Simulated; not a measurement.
Level of theory: DFT PBE, scalar-relativistic, plane waves, PAW. Settings: cutoff 420 eV, Γ-centred meshes spaced at most about 0.3 Å⁻¹, and about 0.25 Å⁻¹ or finer for metals (2π included), Gaussian smearing. No spin polarisation.

The zero of energy is the elements' standard structures at the same level (N₂ as a molecule); no fitted shifts are applied.

These are static total energies at zero pressure. Larger cells and other orderings weren't all tried, so the list isn't exhaustive. Kohn–Sham gaps at this level usually fall short of measured ones.

A search for Al2VN3 gave 4 distinct relaxed structures. Coordination counts N atoms around Al and V (those within 1.25 times the shortest such distance or 1.15 times the sum of covalent radii). Cells relaxed within their symmetry can be saddle points.

Task: Which structure of Al2VN3 came out lowest?

Result: The one with space group R3m (No. 160), reached from: a relaxed cell, shaken at random and relaxed again. It has a = 2.837 Å, c = 21.929 Å, 8.5 Å³/atom, a gap of 1.16 eV on the mesh. Al on its first site has 6 N at 2.00–2.04 Å and 1 V at 2.52 Å; Al on its second site has 6 N at 1.99–2.04 Å, 9 Al at 2.84–2.87 Å and 3 V at 2.93 Å; V is surrounded by 6 N at 2.09–2.10 Å, 1 Al at 2.52 Å, 6 V at 2.84 Å and 3 Al at 2.93 Å; N on its first site is surrounded by 3 Al at 2.04 Å and 3 V at 2.09 Å; 2 more sites not described. Its energy over the elements is −1.138 eV/atom. A negative formation energy is needed for stability but isn't enough: competing phases decide. An observed structure of this formula, if there is one, may be missing.

```
Al V N
1.0
     1.41844    0.81894    7.30951
    -1.41844    0.81894    7.30951
     0.00000   -1.63788    7.30951
Al V N
2 1 3
Direct
  0.49675 0.49675 0.49675
  0.05615 0.05615 0.05615
  0.61184 0.61184 0.61184
  0.21908 0.21908 0.21908
  0.33821 0.33821 0.33821
  0.77790 0.77790 0.77790
```

Task: How much higher is the P2_1/m structure with 8.5 Å³/atom and coordination Al 6, V 6 (reached from: a relaxed cell, shaken at random and relaxed again)?

Result: 55 meV/atom. It has no gap on its mesh.

Task: How much higher is the P-3m1 structure with 8.5 Å³/atom and coordination Al 6, V 6 (reached from: Al and V ordered on rock salt sites)?

Result: 63 meV/atom. It has no gap on its mesh.

Some types were kept out of the candidates beforehand, so the set may lack a known form.
